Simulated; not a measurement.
GaN built on the zincblende prototype, relaxed with r2SCAN: it is cubic, F-43m (No. 216); conventional cell a = 4.498 Å, 11.37 Å³ an atom. Around Ga lie 4 N at 1.95 Å; around N lie 4 Ga at 1.95 Å. The primitive cell holds 2 atoms in 22.75 Å³. (Simulation; no magnetic order is allowed.)

Computed values: PBE gives a gap of 1.76 eV and PBE0 (25 % exact exchange) 3.70 eV; one over PBE's mean ε∞ is 0.169. r2SCAN gives 2.17 eV and r2SCAN0 (25 %) 3.99 eV. HSE06+SOC (6×6×6) gives a least gap of 3.00 eV, direct. In PBE's bands the lowest conduction level rises by 0.386 eV from Γ to the point 0.1397 1/Å along Γ–X; the direct gap at Γ is 1.76 eV. r2SCAN's ε∞ is 5.50.

Question: What is the density?

Answer: The cell holds 1 Ga, 1 N: M = 1×69.723 + 1×14.007 = 83.73 u in V = 22.75 Å³. ρ = 1.66054 × M/V = 1.66054 × 83.73/22.75 = 6.112 g/cm³, for the static r2SCAN lattice.

Question: Taking the gap as linear in the share of unscreened exchange, estimate the gap of the hybrid whose share is 1/ε∞.

Answer: The slope is (3.70 − 1.76)/0.25 = 7.76 eV per unit share, so E_g ≈ 1.76 + 7.76 × 0.169 = 3.07 eV. The run with that share gives 3.05 eV (6×6×6 mesh), -0.02 eV from the straight line.

Question: Interpolate to r2SCANh, with 10 % exact exchange.

Answer: 2.17 + (3.99 − 2.17) × 0.10/0.25 = 2.90 eV; the run gives 2.88 eV (-0.02 eV against the interpolation).

Question: At what wavelength does absorption set in by HSE06+SOC, excitons left aside?

Answer: λ = 1239.84 eV nm/E: 413 nm for the least gap.

Question: Estimate the electron mass at Γ from the rise of PBE's conduction level.

Answer: A parabola gives m*/mₑ = (ħ²/2mₑ) k²/ΔE = 3.810 × 0.1397²/0.386 = 0.193. The band flattens away from Γ; with E(1 + E/E_g) = ħ²k²/2m* the mass at the edge is 0.193/(1 + 0.386/1.76) = 0.158 (1/E_g is only a rough value for the bending). It is PBE's mass, and a gap that is too small makes it too light.

Question: What refractive index and reflectivity at normal incidence follow, below the gap and above the phonons?

Answer: n = √5.50 = 2.345; R = ((n − 1)/(n + 1))² = (1.345/3.345)² = 16.2 % a face.

Only the levels marked +SOC include spin-orbit coupling.

The meshes of the hybrids are coarse, so their gaps aren't converged to the digits shown.

Cost: 12 timed runs behind this (inputs of 2 atoms) took 1.3 to 63 s of wall time each (median 11 s), on 4 threads of Arm Neoverse V1. Of these: PBE band structure, 1.6 s; r2SCAN single point, 1.8 s; r2SCAN relaxation, 3.9 s; PBE0 single point, 13 s; r2SCANh single point, 16 s; r2SCAN0 single point, 16 s. Launch command: `dft run input.yaml --threads 4 --pin off --max-ram 7372MiB --backend cpu --events-out ev --progress --plain --runs-dir out`. The times give a sense of scale, and aren't a controlled comparison. The hosts were shared with other jobs. The program was a development build.
